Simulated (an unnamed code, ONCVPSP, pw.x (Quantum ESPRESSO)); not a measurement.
From atom to crystal: ONCV potential for lithium

ONCVPSP 4.0.1 input, shortened (lines: element, Z, core and valence counts, functional; n l f; lmax; l rc ep ncon nbas qcut; lloc lpopt rc5 dvloc0; l nproj debl; icmod fcfact rcfact), PBEsol, scalar-relativistic:

```
  Li 3.00    1    1  -116133      upf
    1    0    2.00
    2    0    1.00
    2
    0    3.25    0.00    4    7    2.00
    1    3.00    0.36    5   10    3.20
    2    2.60    0.03    4    7    3.30
    4    5    2.40    6.00
    0    2    2.10
    1    2    2.90
    2    1    1.60
    0    0.00    0.00
```

In the p channel the program set the typed energies aside and used 0.050, 2.950 Ha.

Atomic tests: cutoffs needed: 1.4 Ha and 4.3 Ha (the cutoffs (Ha) at which the residual kinetic energy of the hardest occupied pseudo-wave falls to 1 and 0.1 mHa per electron) The cutoffs count occupied waves only; projector 2 of the p channel, the hardest unoccupied one, needs 36 Ha at the loose tolerance.; ghost test: no bound ghost flagged; GHOST(+) flagged for s at 69.6 eV; configuration tests: 1 of 2 tests not solved or not reliable.

Crystal test: sc Li in pw.x 7.5, no spin, 12³ k-points, Fermi–Dirac smearing 0.01 Ry, cutoffs 35/140 Ry. The reference is all-electron LAPW (unnamed code) with the same functional, mesh and smearing; V0 and B0 come from Birch–Murnaghan fits to the pressures at five volumes. Errors are pseudo minus all-electron; Δ is the rms difference of the E(V) curves that follow from these fits, minima aligned, over ±6 % about the mean V0. Mesh and smearing are coarse, so the numbers serve the comparison and aren't converged zero-temperature values; the lattice is a test structure that the element need not adopt.

```csv
V (Å³/atom),P all-electron (GPa),P pseudo (GPa)
19.514,0.59,0.12
20.027,0.25,-0.18
20.541,-0.06,-0.45
21.055,-0.34,-0.70
21.568,-0.59,-0.91
```

All-electron: a0 = 2.734 Å (V0 = 20.43 Å³/atom), B0 = 11.9 GPa.

Pseudopotential: mean pressure error (GPa): -0.39; a0 (Å): 2.701; a0 error (%): -1.19; B0 error (%): -1.8; Δ (meV/atom): 1.9. The largest radius (3.25 bohr) exceeds half the bond length (2.59 bohr), so the spheres overlap, which is one possible source of error among others. This is a poor potential for the solid. Atomic configuration tests: 1 of 2 tests not solved or not reliable.

At the middle volume, how do free energy and pressure move when the wave cutoff is lowered (ecutrho kept at four times it)?

| cutoff (Ry) | shift of F (meV/atom) | shift of P (GPa) |
| --- | --- | --- |
| 16 | +2.4 | -0.03 |
| 21 | +0.3 | -0.01 |
| 28 | +0.1 | +0.00 |

Input at the middle volume:

```
&control
  calculation='scf', prefix='x', pseudo_dir='./', outdir='./tmp', tstress=.true., disk_io='low'
/
&system
  ibrav=0, nat=1, ntyp=1, ecutwfc=35, ecutrho=140, nbnd=7,
  occupations='smearing', smearing='fd', degauss=0.01
/
&electrons
  conv_thr=1e-09, mixing_beta=0.4, electron_maxstep=70
/
ATOMIC_SPECIES
Li 1.0 Li.UPF
CELL_PARAMETERS angstrom
  2.73867519 0.00000000 0.00000000
  0.00000000 2.73867519 0.00000000
  0.00000000 0.00000000 2.73867519
ATOMIC_POSITIONS crystal
Li 0.0000 0.0000 0.0000
K_POINTS automatic
12 12 12 0 0 0
```

```bash
pw.x < Li.scf.in > Li.scf.out
```

Lines of the output:

```
Message from routine setup:
     using ibrav=0 with symmetry is DISCOURAGED, use correct ibrav instead
     lattice parameter (alat)  =       5.1753  a.u.
     unit-cell volume          =     138.6175 (a.u.)^3
     number of electrons       =         1.00
     number of Kohn-Sham states=            7
     kinetic-energy cutoff     =      35.0000  Ry
     charge density cutoff     =     140.0000  Ry
     scf convergence threshold =      1.0E-09
     Exchange-correlation= PBESOL
     number of k points=    84  Fermi-Dirac smearing, width (Ry)=  0.0100
     iteration #  1     ecut=    35.00 Ry     beta= 0.40
     total energy              =      -0.51328781 Ry
     estimated scf accuracy    <       0.00028521 Ry
     iteration #  2     ecut=    35.00 Ry     beta= 0.40
     total energy              =      -0.51336196 Ry
     estimated scf accuracy    <       0.00010287 Ry
     iteration #  3     ecut=    35.00 Ry     beta= 0.40
     total energy              =      -0.51336584 Ry
     estimated scf accuracy    <       0.00000002 Ry
     iteration #  4     ecut=    35.00 Ry     beta= 0.40
     total energy              =      -0.51336653 Ry
     estimated scf accuracy    <       0.00000003 Ry
     iteration #  5     ecut=    35.00 Ry     beta= 0.40
     total energy              =      -0.51336695 Ry
     estimated scf accuracy    <       0.00000003 Ry
     iteration #  6     ecut=    35.00 Ry     beta= 0.40
     total energy              =      -0.51336701 Ry
     estimated scf accuracy    <          6.6E-09 Ry
     iteration #  7     ecut=    35.00 Ry     beta= 0.40
     total energy              =      -0.51336703 Ry
     estimated scf accuracy    <          4.2E-09 Ry
     iteration #  8     ecut=    35.00 Ry     beta= 0.40
     total energy              =      -0.51336703 Ry
     estimated scf accuracy    <          2.6E-09 Ry
     iteration #  9     ecut=    35.00 Ry     beta= 0.40
     total energy              =      -0.51336700 Ry
     estimated scf accuracy    <          2.7E-09 Ry
     iteration # 10     ecut=    35.00 Ry     beta= 0.40
     total energy              =      -0.51336707 Ry
     estimated scf accuracy    <          5.0E-09 Ry
     iteration # 11     ecut=    35.00 Ry     beta= 0.40
     the Fermi energy is     0.3838 ev
!    total energy              =      -0.51336707 Ry
     estimated scf accuracy    <          8.8E-11 Ry
     smearing contrib. (-TS)   =      -0.00188888 Ry
     The total energy is F=E-TS. E is the sum of the following terms:
     one-electron contribution =       0.39383676 Ry
     hartree contribution      =       0.00063041 Ry
     xc contribution           =      -0.35771193 Ry
     ewald contribution        =      -0.54823344 Ry
     convergence has been achieved in  11 iterations
          total   stress  (Ry/bohr**3)                   (kbar)     P=       -4.52
```

The 8 pw.x runs together took about 21 s on one core of a shared server CPU.
